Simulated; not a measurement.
## Te on Na(110): change of the work function

Wanted: Δφ(θ) for Te/Na(110), starting from the top site.

Main program and level: unnamed code; plane-wave DFT, PBE, built-in PAW.

Report form: the programs' logs are mostly left out.

## 1. The starting structure

The cell holds 4 atoms: 4 Na. Its edges and angles: a = 3.663 Å, b = 3.663 Å, c = 26.973 Å, α = 90.0°, β = 90.0°, γ = 70.5°. Vacuum lies along c.

## 2. The clean slab

The bare slab comes first, as the zero from which every change is counted. The two lowest layers are held at bulk places and the upper ones relax. The dipole correction removes the false field that a one-sided slab makes across the periodic vacuum, so each face gets a flat vacuum level of its own.

input.yaml

```yaml
crystal:
  lattice:
    - [2.9910616844, -2.115, 0.0]
    - [2.9910616844, 2.115, 0.0]
    - [0.0, 0.0, 26.9731850533]
  atoms:
    - { symbol: Na, position: [0.0, 0.0, 0.3336647112] }
    - { symbol: Na, position: [0.5, 0.5, 0.4445549037] }
    - { symbol: Na, position: [0.0, 0.0, 0.5554450963] }
    - { symbol: Na, position: [0.5, 0.5, 0.6663352888] }
kpoints:
  mp_grid: { grid: [9, 9, 1] }
hamiltonian:
  xc: pbe
scf:
  occupations: { method: fermi_dirac, width: 0.1 }
  convergence: { dr2_threshold: 1.0e-08 }
efield:
  axis: 3
  dipole_correction: true
  ramp_position: 0.97
  ramp_width: 0.06
relax:
  f_tol: 0.02
  max_steps: 60
  constraints: [{ sites: [0, 1] }]
output:
  write_potential: true
  write_density: true
  volumetric_format: npy
```

Run with:

```sh
$ dft run input.yaml --threads 4 --pin off --max-ram 12288MiB --backend cpu --events-out ev --progress --plain --runs-dir out
```

It took 8.3 s on 4 threads of Arm Neoverse V2, shared host; peak memory 0.59 GiB; 32 s of CPU time.

The steps of the relaxation:

```csv
step,energy less that of the first step (eV),largest force component (eV/Å)
1,0.0000,0.0283
2,-0.0005,0.0233
3,-0.0015,0.0046
4,-0.0015,0.0019
```

Forces are held to the 4 operations that the run works with; a distortion that breaks them can't arise in this run.

The atoms that moved most (Å):

| atom | dx | dy | dz | length |
| --- | --- | --- | --- | --- |
| Na4 | 0.000 | 0.000 | -0.125 | 0.125 |
| Na3 | 0.000 | 0.000 | -0.049 | 0.049 |

Final coordinates:

```xyz
4
Lattice="2.9911 -2.1150 0.0000 2.9911 2.1150 0.0000 0.0000 0.0000 26.9732" Properties=species:S:1:pos:R:3
Na    0.0000    0.0000    9.0000
Na    2.9911    0.0000   11.9911
Na    0.0000    0.0000   14.9332
Na    2.9911    0.0000   17.8477
```

Numbers from this step:

| Item | Value |
| --- | --- |
| energy at zero smearing | -5945.3357 eV |
| work function, upper face | 2.873 eV |
| dipole along the normal | 7.49e-4 e·Å |

Running mean over 2.991 Å of the planar mean; the ramp of the sawtooth is left out. Electron's electrostatic potential energy less the Fermi level against z:

z (Å), electron's electrostatic potential energy less the Fermi level (eV) and a bar from the least value:
```
      3.5       2.88 ##############################
      4.0       2.88 ##############################
      4.5       2.87 ##############################
      5.0       2.85 ##############################
      5.5       2.81 #############################
      6.0       2.70 #############################
      6.5       2.47 ###########################
      7.0       1.95 #######################
      7.5       0.74 ##############
      8.0      -0.45 #####
      8.5      -0.86 ##
      9.0      -0.96 #
      9.5      -0.93 #
     10.0      -0.88 #
     10.5      -0.86 ##
     11.0      -0.85 ##
     11.5      -0.86 ##
     12.0      -0.87 ##
     12.5      -0.89 #
     13.0      -0.93 #
     13.5      -0.99 #
     14.0      -0.92 #
     14.5      -0.88 #
     15.0      -0.88 #
     15.5      -0.91 #
     16.0      -1.00 #
     16.5      -1.08 
     17.0      -0.98 #
     17.5      -0.98 #
     18.0      -0.96 #
     18.5      -0.79 ##
     19.0      -0.17 #######
     19.5       1.18 #################
     20.0       2.15 ########################
     20.5       2.55 ###########################
     21.0       2.73 #############################
     21.5       2.81 #############################
     22.0       2.85 ##############################
     22.5       2.86 ##############################
     23.0       2.87 ##############################
     23.5       2.87 ##############################
```

The relaxation took 4 steps and lowered the energy by 0.0015 eV; the largest force on the free atoms ends at 0.0019 eV/Å.

The work function of the upper face is 2.87 eV.

## 3. The covered slab, k-mesh 3×3×1, coverage 0.111 ML

System of this step: Te/Na(110). The cell holds 37 atoms: 36 Na and 1 Te. Its edges and angles: a = 10.990 Å, b = 10.990 Å, c = 30.040 Å, α = 90.0°, β = 90.0°, γ = 70.5°. Vacuum lies along c.

The clean slab as it ended is repeated in the plane and the adsorbate is set on one face; the cell's size fixes the coverage, and the k-mesh shrinks with it to keep the sampling density about even. Adsorbate and upper layers relax, since the dipole depends on the height.

input.yaml

```yaml
crystal:
  lattice:
    - [8.9731850532, -6.345, 0.0]
    - [8.9731850532, 6.345, 0.0]
    - [0.0, 0.0, 30.0396903233]
  atoms:
    - { symbol: Na, position: [0.0, 0.0, 0.2996036212] }
    - { symbol: Na, position: [0.1666666667, 0.1666666667, 0.3991739447] }
    - { symbol: Na, position: [0.0, 0.0, 0.4971159056] }
    - { symbol: Na, position: [0.1666666667, 0.1666666667, 0.5941369612] }
    - { symbol: Na, position: [0.0, 0.3333333333, 0.2996036212] }
    - { symbol: Na, position: [0.1666666667, 0.5, 0.3991739447] }
    - { symbol: Na, position: [0.0, 0.3333333333, 0.4971159056] }
    - { symbol: Na, position: [0.1666666667, 0.5, 0.5941369612] }
[... 25 atom lines left out ...]
    - { symbol: Na, position: [0.8333333333, 0.8333333333, 0.3991739447] }
    - { symbol: Na, position: [0.6666666667, 0.6666666667, 0.4971159056] }
    - { symbol: Na, position: [0.8333333333, 0.8333333333, 0.5941369612] }
    - { symbol: Te, position: [0.1666666667, 0.1666666667, 0.7003963788] }
kpoints:
  mp_grid: { grid: [3, 3, 1] }
hamiltonian:
  xc: pbe
scf:
  occupations: { method: fermi_dirac, width: 0.1 }
  convergence: { dr2_threshold: 1.0e-08 }
efield:
  axis: 3
  dipole_correction: true
  ramp_position: 0.97
  ramp_width: 0.06
relax:
  f_tol: 0.02
  max_steps: 60
  constraints:
    - { sites: [0, 1, 4, 5, 8, 9, 12, 13, 16, 17, 20, 21, 24, 25, 28, 29, 32, 33] }
output:
  bader: true
  write_potential: true
  write_density: true
  volumetric_format: npy
```

Run time: 22 min. Hardware: 4 threads; peak memory 11 GiB; 75 min of CPU time.

Step by step:

```
step  energy less that of the first step (eV)  largest force component (eV/Å)
   1                                   0.0000                          1.1548
   2                                  -0.2142                          1.0835
   3                                  -0.4296                          0.7509
   4                                  -0.6010                          0.3937
   5                                  -0.8026                          0.3989
   6                                  -1.0138                          0.3534
   7                                  -1.2137                          0.2561
   8                                  -1.4178                          0.2431
   9                                  -1.5556                          0.0955
  10                                  -1.6242                          0.0469
  11                                  -1.6220                          0.2953
  12                                  -1.6478                          0.0222
  13                                  -1.6566                          0.0050
  14                                  -1.6574                          0.0091
  15                                  -1.6576                          0.0107
```

Relaxation step 11 was tried and not accepted.

The run keeps the 4 symmetry operations that it works with, so distortions that break them were not tested.

The atoms that moved most (Å):

| atom | dx | dy | dz | length |
| --- | --- | --- | --- | --- |
| Te37 | 0.000 | 0.000 | -1.394 | 1.394 |
| Na4 | 0.000 | 0.000 | -1.128 | 1.128 |
| Na16 | -0.676 | 0.247 | 0.721 | 1.019 |
| Na8 | -0.676 | -0.247 | 0.721 | 1.019 |
| Na28 | 0.676 | -0.247 | 0.721 | 1.019 |
| Na12 | 0.676 | 0.247 | 0.721 | 1.019 |
| Na15 | 0.000 | -0.256 | -0.304 | 0.398 |
| Na7 | 0.000 | 0.256 | -0.304 | 0.398 |

The relaxed structure:

```
Na Te
1.0
     8.97319   -6.34500    0.00000
     8.97319    6.34500    0.00000
     0.00000    0.00000   30.03969
Na Te
36 1
Cartesian
  0.0000 0.0000 9.0000
  2.9911 0.0000 11.9911
  -0.1118 0.0000 15.0107
  2.9911 0.0000 16.7196
  2.9911 2.1150 9.0000
  5.9821 2.1150 11.9911
  2.9911 2.3713 14.6293
  5.3057 1.8683 18.5688
  5.9821 4.2300 9.0000
  8.9732 4.2300 11.9911
  5.9591 4.1034 15.2271
  9.6496 4.4767 18.5688
  2.9911 -2.1150 9.0000
  5.9821 -2.1150 11.9911
  2.9911 -2.3713 14.6293
  5.3057 -1.8683 18.5688
  5.9821 0.0000 9.0000
  8.9732 0.0000 11.9911
  6.0940 0.0000 15.0107
  8.6975 0.0000 18.0123
  8.9732 2.1150 9.0000
  11.9642 2.1150 11.9911
  8.9962 2.2416 15.2271
  11.9642 1.8316 17.6682
  5.9821 -4.2300 9.0000
  8.9732 -4.2300 11.9911
  5.9591 -4.1034 15.2271
  9.6496 -4.4767 18.5688
  8.9732 -2.1150 9.0000
  11.9642 -2.1150 11.9911
  8.9962 -2.2416 15.2271
  11.9642 -1.8316 17.6682
  11.9642 0.0000 9.0000
  14.9553 0.0000 11.9911
  11.9642 0.0000 14.7284
  15.2310 0.0000 18.0123
  2.9911 0.0000 19.6462
```

Numbers from this step:

```
energy at zero smearing        : -60489.3582 eV
work function, upper face      : 3.239 eV
work function, lower face      : 2.883 eV
dipole along the normal        : -0.2242 e·Å
step between the vacuum levels : 0.3563 eV
```

Running mean over 2.991 Å of the planar mean; the ramp of the sawtooth is left out. Table of electron's electrostatic potential energy less the Fermi level by z:

| z (Å) | electron's electrostatic potential energy less the Fermi level (eV) |
| --- | --- |
| 4 | 2.88 |
| 5 | 2.85 |
| 6 | 2.70 |
| 7 | 1.95 |
| 8 | -0.445 |
| 9 | -0.967 |
| 10 | -0.890 |
| 11 | -0.857 |
| 12 | -0.875 |
| 13 | -0.940 |
| 14 | -0.757 |
| 15 | -0.966 |
| 16 | -0.972 |
| 17 | -0.482 |
| 18 | -0.882 |
| 19 | -0.432 |
| 20 | 1.29 |
| 21 | 2.66 |
| 22 | 3.11 |
| 23 | 3.23 |
| 24 | 3.24 |
| 25 | 3.24 |
| 26 | 3.24 |

The relaxation took 15 steps and lowered the energy by 1.7 eV; the largest force on the free atoms ends at 0.011 eV/Å.

The covered face has 3.24 eV, +0.37 eV against the clean one; the bare back face has moved by -0.00 eV, a measure of how thin the slab is.

## 4. The covered slab, k-mesh 5×5×1, coverage 0.25 ML

System of this step: Te/Na(110). The cell holds 17 atoms: 16 Na and 1 Te. Cell: a = 7.327 Å, b = 7.327 Å, c = 30.040 Å, α = 90.0°, β = 90.0°, γ = 70.5°. Vacuum lies along c.

Another coverage, to see how the dipoles act on each other as their distance changes.

input.yaml

```yaml
crystal:
  lattice:
    - [5.9821233688, -4.23, 0.0]
    - [5.9821233688, 4.23, 0.0]
    - [0.0, 0.0, 30.0396903233]
  atoms:
    - { symbol: Na, position: [0.0, 0.0, 0.2996036212] }
    - { symbol: Na, position: [0.25, 0.25, 0.3991739447] }
    - { symbol: Na, position: [0.0, 0.0, 0.4971159056] }
    - { symbol: Na, position: [0.25, 0.25, 0.5941369612] }
    - { symbol: Na, position: [0.0, 0.5, 0.2996036212] }
    - { symbol: Na, position: [0.25, 0.75, 0.3991739447] }
    - { symbol: Na, position: [0.0, 0.5, 0.4971159056] }
    - { symbol: Na, position: [0.25, 0.75, 0.5941369612] }
    - { symbol: Na, position: [0.5, 0.0, 0.2996036212] }
    - { symbol: Na, position: [0.75, 0.25, 0.3991739447] }
    - { symbol: Na, position: [0.5, 0.0, 0.4971159056] }
    - { symbol: Na, position: [0.75, 0.25, 0.5941369612] }
    - { symbol: Na, position: [0.5, 0.5, 0.2996036212] }
    - { symbol: Na, position: [0.75, 0.75, 0.3991739447] }
    - { symbol: Na, position: [0.5, 0.5, 0.4971159056] }
    - { symbol: Na, position: [0.75, 0.75, 0.5941369612] }
    - { symbol: Te, position: [0.25, 0.25, 0.7003963788] }
kpoints:
  mp_grid: { grid: [5, 5, 1] }
hamiltonian:
  xc: pbe
scf:
  occupations: { method: fermi_dirac, width: 0.1 }
  convergence: { dr2_threshold: 1.0e-08 }
efield:
  axis: 3
  dipole_correction: true
  ramp_position: 0.97
  ramp_width: 0.06
relax:
  f_tol: 0.02
  max_steps: 60
  constraints: [{ sites: [0, 1, 4, 5, 8, 9, 12, 13] }]
output:
  bader: true
  dos: { projected: true, e_range: [-8, 4] }
  write_potential: true
  write_density: true
  volumetric_format: npy
  elf: true
```

Wall time 6.4 min (4 threads); peak memory 3.6 GiB; 25 min of CPU time.

The steps of the relaxation:

```csv
step,energy less that of the first step (eV),largest force component (eV/Å)
1,0.0000,1.1968
2,-0.2484,1.1574
3,-0.4956,1.0318
4,-0.7215,0.5802
5,-0.9560,0.3770
6,-1.1819,0.2980
7,-1.3446,0.3309
8,-1.4642,0.1326
9,-1.5091,0.0931
10,-1.5416,0.0696
11,-1.5617,0.0278
12,-1.5741,0.0174
13,-1.5793,0.0055
14,-1.5795,0.0072
```

The run keeps the 4 symmetry operations that it works with, so distortions that break them were not tested.

The atoms that moved most (Å):

```csv
atom,dx,dy,dz,length
Na8,0.000,0.000,1.976,1.976
Na12,0.000,0.000,1.976,1.976
Te17,0.000,0.000,-0.769,0.769
Na4,0.000,0.000,-0.443,0.443
Na15,0.029,0.000,0.360,0.361
Na3,-0.029,0.000,0.360,0.361
Na7,0.000,0.064,-0.210,0.220
Na11,0.000,-0.064,-0.210,0.220
```

Final coordinates:

```cif
data_structure
_symmetry_space_group_name_H-M 'P 1'
_symmetry_Int_Tables_number 1
_cell_length_a 7.3266
_cell_length_b 7.3266
_cell_length_c 30.0397
_cell_angle_alpha 90.000
_cell_angle_beta 90.000
_cell_angle_gamma 70.529
_cell_volume 1520.27
loop_
_atom_site_label
_atom_site_type_symbol
_atom_site_fract_x
_atom_site_fract_y
_atom_site_fract_z
_atom_site_occupancy
Na1 Na 0.00000 0.00000 0.29960 1
Na2 Na 0.25000 0.25000 0.39917 1
Na3 Na 0.99758 0.99758 0.50909 1
Na4 Na 0.25000 0.25000 0.57938 1
Na5 Na 0.00000 0.50000 0.29960 1
Na6 Na 0.25000 0.75000 0.39917 1
Na7 Na 0.99245 0.50755 0.49012 1
Na8 Na 0.25000 0.75000 0.65990 1
Na9 Na 0.50000 0.00000 0.29960 1
Na10 Na 0.75000 0.25000 0.39917 1
Na11 Na 0.50755 0.99245 0.49012 1
Na12 Na 0.75000 0.25000 0.65990 1
Na13 Na 0.50000 0.50000 0.29960 1
Na14 Na 0.75000 0.75000 0.39917 1
Na15 Na 0.50242 0.50242 0.50909 1
Na16 Na 0.75000 0.75000 0.59360 1
Te17 Te 0.25000 0.25000 0.67478 1
```

This step gave:

```
energy at zero smearing        : -30762.3319 eV
work function, upper face      : 3.647 eV
dipole along the normal        : -0.2138 e·Å
step between the vacuum levels : 0.7644 eV
```

The density of states has structure finer than the step of the table below, so its rows give means over 0.25 eV, whole bins alone (the curve runs from -8 to 1.98 eV). Peaks (eV: height): -1.710: 21.4, -1.530: 18.2, -1.410: 19.6, 0.930: 20.5, 1.410: 18.1, 1.650: 16.5, 1.920: 20.9.

The density of states by energy, zero at the Fermi level; means over each step:

| energy (eV) | density of states (states/eV a cell) |
| --- | --- |
| -3.25 | 0 |
| -3.00 | 0.560 |
| -2.75 | 2.11 |
| -2.50 | 2.67 |
| -2.25 | 4.10 |
| -2.00 | 5.52 |
| -1.75 | 11.0 |
| -1.50 | 12.8 |
| -1.25 | 4.86 |
| -1.00 | 8.13 |
| -0.75 | 6.61 |
| -0.50 | 5.43 |
| -0.25 | 8.80 |
| 0.00 | 9.89 |
| 0.25 | 7.31 |
| 0.50 | 9.13 |
| 0.75 | 9.58 |
| 1.00 | 12.9 |
| 1.25 | 9.74 |
| 1.50 | 10.3 |
| 1.75 | 10.2 |

Projected DOS per atom over height of the atomic layer and energy from the Fermi level. Layers: Na4 Na4 Na2 Na2 Na2 Na2Te from below.

Ten even steps from '_' (0.00 states/eV) to '@' (2.04 states/eV), each cell a mean:
```
....__......
__......__..
........::::
..........::
::::::::::..
............
::::..::__..
..........@@
..........**
__......____
__..________
____________
____________
____________
____________
____________
____________
____________
____________
____________
____________
____________
```
Columns: height of the atomic layer (Å) from 9 to 20.0 (not evenly spaced); rows upwards: energy from the Fermi level (eV) from -7.96 to 1.95.

Electrostatic potential energy in the ca plane at fractional y = 0.250, with atoms of Na and Te within 0.2 Å of it. With pseudopotentials it is smooth inside the atoms' cores, unlike the true potential.

Ten even steps from '0' (-31 eV) to '9' (3 eV), each cell a mean:
```
99999999999999999999999999999999999999999999
88899999999999999999888899999999999999999999
56889999999999999988765788999999999999999999
02689999999999999987400378999999999999999999
00589999999999999987100168899999999999999999
00589999999999999987200268899999999999999999
25789999999999999988633678999999999999999999
78899999999999999998877889999999999999999999
88999999999999999999988999999999999999999999
99999999999999999999999999999999999999999999
99999999999999999999999999999999999999999999
88899999999998888999987778999999999999999999
67889999999987667899853346899999999999999999
02689999999885102788649974799999999999999999
00589999999874000588469994699999999999999999
00589999999884000688559984799999999999999999
35789999999987435789745645899999999999999999
78899999999988778899875458999999999999999999
88999999999999889999998889999999999999999999
99999999999999999999999999999999999999999999
```
Columns run along c (16.0 Å, from fractional 0.40 to 0.93 of the cell; values clipped at the 3rd and 97th percentile), rows up along a (7.3 Å). Atoms in or near the plane, at fractional coordinates: Na at (0.58, 0.25), Na at (0.66, 0.75), Te at (0.67, 0.25).

Valence density in the ca plane at fractional y = 0.250, with atoms of Na and Te within 0.2 Å of it. It is the smooth field of the valence electrons, not physical close to the nuclei.

Ten steps, logarithmic in the rise over the least value, from '0' (0 e/Å³) to '9' (17 e/Å³), each cell a mean:
```
00000000000000000000000000000000000000000000
00000000000000000000000000000000000000000000
31000000000000000000122100000000000000000000
76200000000000000000477410000000000000000000
98300000000000000001699620000000000000000000
97300000000000000001589610000000000000000000
53100000000000000000244200000000000000000000
10000000000000000000000000000000000000000000
00000000000000000000000000000000000000000000
00000000000000000000000000000000000000000000
00000000000000000000011110000000000000000000
00000000000000000000112221000000000000000000
21000000000000121001224432100000000000000000
76200000000002675211247863210000000000000000
98300000000004898312369985210000000000000000
97300000000004897211358974210000000000000000
53100000000001453101235653100000000000000000
10000000000000010001123322100000000000000000
00000000000000000000111111000000000000000000
00000000000000000000000000000000000000000000
```
Columns run along c (16.0 Å, from fractional 0.40 to 0.93 of the cell), rows up along a (7.3 Å). Atoms in or near the plane, at fractional coordinates: Na at (0.58, 0.25), Na at (0.66, 0.75), Te at (0.67, 0.25).

ELF in the ca plane at fractional y = 0.250, with atoms of Na and Te within 0.2 Å of it. It is the smooth field of the valence electrons, not physical close to the nuclei.

Ten even steps from '0' (0.00) to '9' (0.78), each cell a mean:
```
23456665556665321122233455432100000000000000
00135665555554322110000001211000000000000000
42013565555554332100133100000000000000000000
66302566555554332101577620000000000000000000
36501566655554333102754730000000000000000000
57401566655554333102665730000000000000000000
65102566555554332100366400000000000000000000
10024665555554322100000000110000000000000000
11246665555654321111111233321000000000000000
44566666666764311123556777642100000000000000
23456666677763100136789998764210000000000000
00135666778730000147988889986321000000000000
32014667788500342038975568997521000000000000
77302677898204777128852136998531000000000000
36501578898105636328740015898631000000000000
57402577898205757228740026898631000000000000
64103667888302564038864357997531000000000000
10024666788610010048987779986421000000000000
11246666678751000147899999875310000000000000
44566666667764211135678888753210000000000000
```
Columns run along c (16.0 Å, from fractional 0.40 to 0.93 of the cell), rows up along a (7.3 Å). Atoms in or near the plane, at fractional coordinates: Na at (0.58, 0.25), Na at (0.66, 0.75), Te at (0.67, 0.25).

The relaxation took 14 steps and lowered the energy by 1.6 eV; the largest force on the free atoms ends at 0.0072 eV/Å.

By hand: a sheet of dipoles makes a step −p/(ε₀A) in the electron's potential. With e/ε₀ = 180.95 V·Å, p = -0.2138 e·Å and A = 50.61 Å², that is −180.95 × (-0.2138) / 50.61 = +0.764 eV, and the two vacuum levels of the run differ by +0.764 eV.

The covered face has 3.65 eV, +0.77 eV against the clean one; the bare back face has moved by -0.00 eV, a measure of how thin the slab is.

(Part 1 of 2 ends here.)

[Logs are printed without paths, hosts, clocks, repeated set-up lines and the standing remarks that a program may print on its own settings, such as how far it seeks lower states.]

[Hosts, paths, dates, database ids (printed as entryN), source tags and the programs' standing remarks are cut or masked in the printed files.]

[Maps of the electrostatic potential energy from the program leave out the sawtooth potential of an applied field or a dipole correction, so their vacuum need not be flat; planar profiles and work functions include it.]

[The density of states shown here was stored with 400 of the rows of the run's finer table, so its peaks can read low, often by over a quarter, or be missed, and its means over a window can be off by a tenth or more.]
